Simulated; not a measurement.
What a change of settings does to a run on NbTe2

The cell was built from the CdI2 type and relaxed in the same program, and has space group P-3m1; it needn't be a known or the stable phase.

First run: DFT, PBE, all-electron LAPW, scalar-relativistic.

Command: `dft run input.yaml --threads 1 --pin off --max-ram 3072MiB --backend cpu --events-out ev --progress --plain --runs-dir out` The run took about 110 s on 1 thread of a shared machine.

```yaml
crystal:
  lattice:
    - [3.6829017443, 0.0, 0.0]
    - [-1.8414508721, 3.1894864702, 0.0]
    - [0.0, 0.0, 7.3951801181]
  atoms:
    - { symbol: Nb, position: [0.0, 0.0, 0.0] }
    - { symbol: Te, position: [0.3333333333, 0.6666666667, 0.2493009721] }
    - { symbol: Te, position: [0.6666666667, 0.3333333333, 0.7506990279] }
kpoints:
  mp_grid: { grid: [12, 12, 7] }
  band_path:
    path:
      - [0.0, 0.0, 0.0]
      - [0.5, 0.0, 0.0]
      - [0.3333333333, 0.3333333333, 0.0]
      - [0.0, 0.0, 0.0]
      - [0.0, 0.0, 0.5]
      - [0.5, 0.0, 0.5]
      - [0.3333333333, 0.3333333333, 0.5]
      - [0.0, 0.0, 0.5]
      - [0.5, 0.0, 0.5]
    npoints: 14
scf:
  occupations: { method: fermi_dirac, width: 0.03 }
hamiltonian:
  xc: pbe
  pseudopotentials: { kind: all_electron, lapw: { basis_error: 0.001 } }
output:
  forces: true
  stress: true
  eigenvalues: true
  populations: true
  dos: { projected: true, de: 0.2, e_range: [-14, 8] }
```

Result: converged; pressure 0.00 GPa; 8 SCF iterations.

Spin polarisation is left out, and whether a magnetic state lies lower isn't shown here.

No spin–orbit coupling, which matters for the heavy atoms here.

The input is then changed:

```diff
@@ -9,5 +9,5 @@
     - { symbol: Te, position: [0.6666666667, 0.3333333333, 0.7506990279] }
 kpoints:
-  mp_grid: { grid: [12, 12, 7] }
+  mp_grid: { grid: [6, 6, 4] }
   band_path:
     path:
@@ -24,4 +24,5 @@
 scf:
   occupations: { method: fermi_dirac, width: 0.03 }
+  lower_state_search: standard
 hamiltonian:
   xc: pbe
@@ -32,4 +33,3 @@
   eigenvalues: true
   populations: true
-  dos: { projected: true, de: 0.2, e_range: [-14, 8] }
```

Problem. Predict the outcome of the changed run.

Solution. It converged; energy at zero smearing +0.3 meV/atom from the first run; pressure -0.03 GPa; largest force 0.024 eV/Å; 9 SCF iterations.

The results part of its log:

```
SCF 1 converged in 9 iterations: F = -473715.734242 eV  dr2 = 1.62e-8
NSCF: frozen V_eff on 113 k-points
SCF converged after 9 iterations
Free energy (F): -473715.734242 eV
Harris-Foulkes:  -473715.734242 eV  (|F-HF|=4.42e-9)
Internal energy: -473715.722002 eV  (E = F + TS)
E sigma→0 (E₀):  -473715.728122 eV
Entropy (-TS):   -0.012239 eV (-4.080 meV/atom)
Fermi energy:    12.544154 eV
--- Per-component energies (eV) ---
  E_band       = -6097.889371
  E_kinetic    = 498051.173999
  E_xc         = -12822.525856
  E_electrostatic = -958944.370145  (all electrons and nuclei)
  E_smearing   = -0.012239  (= −TS)
  E_closure    = 0.000000  (closes the sum)
  E_atoms      = -473698.019698  (free atoms, spherical and without spin; not in F)
  Σ components = -473715.734242   (vs F -473715.734242, Δ=0.00e0)
  Basis errors (estimates in eV, not in F): energy 4.1e-4 per atom: plane waves 3.7e-4 (2.0e-4 summed), levels above the bands 1.1e-106, relativity 5.7e-8, radial functions 4.0e-5, core shells 3.0e-7; eigenvalues (radial functions only) 1.2e-6; not estimated: angular momenta, meshes, grids; target (lapw.basis_error) 1.0e-3; muffin-tin radii Nb 1.385 Å, Te 1.429 Å
--- Forces (eV/Å), atoms counted from 1 ---
  atom   1  Nb     0.00000000     0.00000000    -0.00000000
  atom   2  Te     0.00000000     0.00000000     0.02400249
  atom   3  Te     0.00000000    -0.00000000    -0.02400249
  max |Σ_I F_I| component: 5.00e-30 eV/Å
--- Stress (GPa, compression-positive) ---
       -0.139666      -0.000000       0.000000
       -0.000000      -0.139666       0.000000
        0.000000       0.000000       0.182761
  P = ⅓ Tr σ = -0.0322 GPa (-0.322 kbar)
--- Band table (eV; the first three rows and the last of 24) ---
  k-point 0: bands = ["-331.3235", "-331.3235", "-331.2999", "-180.9093", "-180.9093", "-180.8905", "-180.8862", "-180.8862", "-146.8526", "-146.8526", "-96.9093", "-96.9093", "-96.9093", "-96.9093", "-96.8601", "-96.8601", "-42.8902", "-24.2628", "-24.2628", "-24.2604", "-24.2604", "-24.2218", "-24.2218", "-24.2215", "-24.2215", "-24.2040", "-24.2025", "-18.9367", "-18.9367", "-18.9111", "-0.0267", "0.9814", "7.1639", "10.4316", "10.4316", "11.4765", "11.9745", "12.5558", "12.5558", "13.5524", "13.5524", "16.0623", "16.0623", "17.5442", "17.9523", "20.7224", "20.7224"]
  k-point 1: bands = ["-331.3235", "-331.3235", "-331.2999", "-180.9093", "-180.9093", "-180.8905", "-180.8862", "-180.8862", "-146.8526", "-146.8526", "-96.9093", "-96.9093", "-96.9093", "-96.9093", "-96.8601", "-96.8601", "-42.8902", "-24.2629", "-24.2629", "-24.2604", "-24.2604", "-24.2220", "-24.2220", "-24.2214", "-24.2214", "-24.2038", "-24.2027", "-18.9367", "-18.9367", "-18.9111", "0.0492", "0.8611", "7.5095", "10.4390", "10.4390", "10.4433", "12.5536", "12.5542", "12.5542", "13.5020", "13.5020", "16.1534", "16.1534", "17.8732", "18.3959", "20.6097", "20.7569"]
  k-point 2: bands = ["-331.3235", "-331.3235", "-331.2999", "-180.9093", "-180.9093", "-180.8905", "-180.8862", "-180.8862", "-146.8526", "-146.8526", "-96.9093", "-96.9093", "-96.9093", "-96.9093", "-96.8601", "-96.8601", "-42.8902", "-24.2629", "-24.2629", "-24.2604", "-24.2604", "-24.2221", "-24.2221", "-24.2213", "-24.2213", "-24.2035", "-24.2031", "-18.9367", "-18.9367", "-18.9111", "0.1532", "0.7143", "8.0324", "9.5961", "10.4465", "10.4465", "12.5526", "12.5526", "12.7755", "13.4538", "13.4538", "16.2442", "16.2442", "17.9951", "19.4328", "20.3648", "20.7798"]
  k-point 23: bands = ["-331.3235", "-331.3235", "-331.2999", "-180.9093", "-180.9093", "-180.8905", "-180.8862", "-180.8862", "-146.8526", "-146.8526", "-96.9094", "-96.9094", "-96.9094", "-96.9094", "-96.8601", "-96.8601", "-42.8805", "-24.2592", "-24.2540", "-24.2540", "-24.2534", "-24.2260", "-24.2260", "-24.2256", "-24.2223", "-24.1966", "-24.1966", "-19.0274", "-19.0274", "-18.8667", "1.9547", "1.9547", "8.3111", "8.3267", "8.3267", "9.3417", "9.9276", "9.9276", "13.2966", "13.2966", "13.7306", "15.9120", "15.9120", "18.4612", "18.4880", "18.4880", "18.5046"]
--- Löwdin populations: 3 sites ---
  site symbol       q [e]
     0     Nb     40.9126
     1     Te     51.9631
     2     Te     51.9631
  spilling = 0.001112 (of n_electrons = 145.000000)
```
